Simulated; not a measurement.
Rb2TiBr6: settings compared

The command:

```bash
dft run input.yaml --threads 1 --pin off --max-ram 2560MiB --backend cpu --events-out ev --progress --plain --runs-dir out
```

input.yaml:

```yaml
crystal:
  lattice:
    - [0.0, 5.082055, 5.082055]
    - [5.082055, 0.0, 5.082055]
    - [5.082055, 5.082055, 0.0]
  atoms:
    - { symbol: Ti, position: [0.0, 0.0, 0.0] }
    - { symbol: Rb, position: [0.25, 0.25, 0.25] }
    - { symbol: Rb, position: [0.75, 0.75, 0.75] }
    - { symbol: Br, position: [0.765, 0.235, 0.235] }
    - { symbol: Br, position: [0.235, 0.765, 0.235] }
    - { symbol: Br, position: [0.235, 0.765, 0.765] }
    - { symbol: Br, position: [0.765, 0.235, 0.765] }
    - { symbol: Br, position: [0.235, 0.235, 0.765] }
    - { symbol: Br, position: [0.765, 0.765, 0.235] }
  symmetry: { tolerance: 0.0003 }
kpoints:
  mp_grid: { grid: [3, 3, 3], shift: [0, 0, 0] }
magnetization:
  spin_polarized: false
scf:
  occupations: { method: fermi_dirac, width: 0.0241 }
hamiltonian:
  pseudopotentials: { kind: paw }
  xc: pbe
basis:
  ecutwfc: 420
output:
  forces: true
  stress: true
  eigenvalues: true
```

Origin of the cell: a known structure type with other elements, at an estimated volume, so it need not be a known compound.

Output of this run (shortened):

```
Pseudopotentials: kind: paw
Pseudopotential: Ti, paw, valence charge 12, recommended cutoff 420 eV (normal), Ti.paw
Pseudopotential: Rb, paw, valence charge 9, recommended cutoff 420 eV (normal), Rb.paw
Pseudopotential: Br, paw, valence charge 7, recommended cutoff 420 eV (normal), Br.paw
Functional definition: PBE
  exchange = pbe_x(kappa = kappa, mu = beta*pi^2/3)
  correlation = pbe_c(beta = beta)
Crystal: 9 atoms, lattice volume = 262.511 Å³
Basis set: ecut = 420 eV, 5065 PW (Γ), exchange–correlation on 100×100×100 points (8 copies of the dense FFT grid, shifted against one another)
Bands: 45, of which v1, the nominal top of the filled ones, is band 36 counted from 1 (35 counted from 0)
Symmetry: 48 space group operations
Space group: Fm-3m (ITA 225), of the structure as read, at distance tolerance 1.9e-3 Å
[… 7 lines left out …]
Initial density: superposition of atomic densities (neutral atoms: chi_scale 0, normalization atom), corrected by the library's trained network
Functional: x = pbe(κ = 0.804, μ = 0.219515), c = pbe(β = 0.066725)
SCF iter   1: F=—  HF=-25745.980734 eV  Δρ=8.35e-4  dr2=3.93e-3
SCF iter   2: F=—  HF=-25745.985841 eV  Δρ=1.05e-3  dr2=5.86e-3  defer=14
SCF iter   3: F=—  HF=-25745.985198 eV  Δρ=2.41e-4  dr2=1.65e-4  defer=14
SCF iter   4: F=—  HF=-25745.985372 eV  Δρ=6.35e-5  dr2=1.08e-5  defer=6
SCF iter   5: F=—  HF=-25745.985238 eV  Δρ=4.51e-5  dr2=1.33e-5  defer=6
SCF iter   6: F=—  HF=-25745.985236 eV  Δρ=9.79e-6  dr2=5.05e-7  defer=6
SCF iter   7: F=-25745.985236 eV  HF=-25745.985236 eV  Δρ=1.06e-6  dr2=4.30e-9
SCF 1 converged in 7 iterations: F = -25745.985236 eV  dr2 = 4.30e-9
SCF converged after 7 iterations
Free energy (F): -25745.985236 eV
Harris-Foulkes:  -25745.985236 eV  (|F-HF|=4.66e-10)
Internal energy: -25745.985236 eV  (E = F + TS)
E sigma→0 (E₀):  -25745.985236 eV
Fermi energy:    4.800109 eV
--- Per-component energies (eV) ---
  E_band       = -471.113096
  E_kinetic    = 1472.454316
  E_local      = -4052.504215  (includes V_loc(G=0)·N_el)
  E_nonlocal   = 775.798331
  E_hartree    = 1336.089314
  E_xc         = -1953.025027
  E_vxc        = -1026.737911  (∫ρ·V_xc dr)
  E_paw        = -19762.329695  (= ΣΔE_a)
  E_vpaw       = -312.300608  (= ΣTr[D̂ρ^β])
  E_aug_tail   = 0.000125  (compensation charges beyond the density's cutoff)
  E_ewald      = -3562.468385
  E_smearing   = -0.000000  (= −TS)
  Σ components = -25745.985236   (vs F -25745.985236, Δ=0.00e0)
--- Forces (eV/Å), atoms counted from 1 ---
  atom   1  Ti    -0.000000     0.000000     0.000000
  atom   2  Rb     0.000000    -0.000000     0.000000
  atom   3  Rb     0.000000    -0.000000    -0.000000
  atom   4  Br     1.700797    -0.000000     0.000000
  atom   5  Br     0.000000     1.700797    -0.000000
  atom   6  Br    -1.700797     0.000000     0.000000
  atom   7  Br    -0.000000    -1.700797     0.000000
  atom   8  Br     0.000000     0.000000     1.700797
  atom   9  Br    -0.000000     0.000000    -1.700797
  max |Σ_I F_I| component: 2.59e-16 eV/Å
--- Stress (GPa, compression-positive) ---
        7.072150       0.000000       0.000000
       -0.000000       7.072150       0.000000
        0.000000      -0.000000       7.072150
  P = ⅓ Tr σ = 7.0721 GPa (70.721 kbar)
```

The same input was run again with these changes:

1. `scf.algorithm` default → density_mixing
2. `kpoints.mp_grid.grid` [3, 3, 3] → [2, 2, 2]; `accuracy` default → low
3. `kpoints.mp_grid.grid` [3, 3, 3] → [2, 2, 2]; `hamiltonian.hubbard` default → { sites: [{ species: Ti, l: d, u_eff: 8.0 }], double_counting: fll }; `scf.mixing.preconditioner` default → kerker
4. `hamiltonian.hubbard` default → { sites: [{ species: Ti, l: f, u_eff: 4.0 }] }; `scf.max_iter` default → 75

```csv
run,end,SCF iterations,P (GPa),max force component (eV/Å),moment (μB),ΔE(σ→0) (meV/atom)
base,converged,7,7.07,1.701,–,0
1,converged,7,7.07,1.701,–,0.00
2,converged,7,7.37,1.674,–,14.99
3,converged,11,8.95,2.203,–,–
4,input refused,0,–,–,–,–
```

Energies are compared only where functional, datasets, charge and starting cell are the same.

Not properties of the system: run 2 (too coarse or loose: `kpoints.mp_grid.grid` = [2, 2, 2], `accuracy` = low), run 3 (too coarse or loose: `kpoints.mp_grid.grid` = [2, 2, 2]).

The base run ran for 3 s on 1 thread of Arm Neoverse V2, with other jobs on the host, peak memory 0.46 GiB, from the program's own first density.
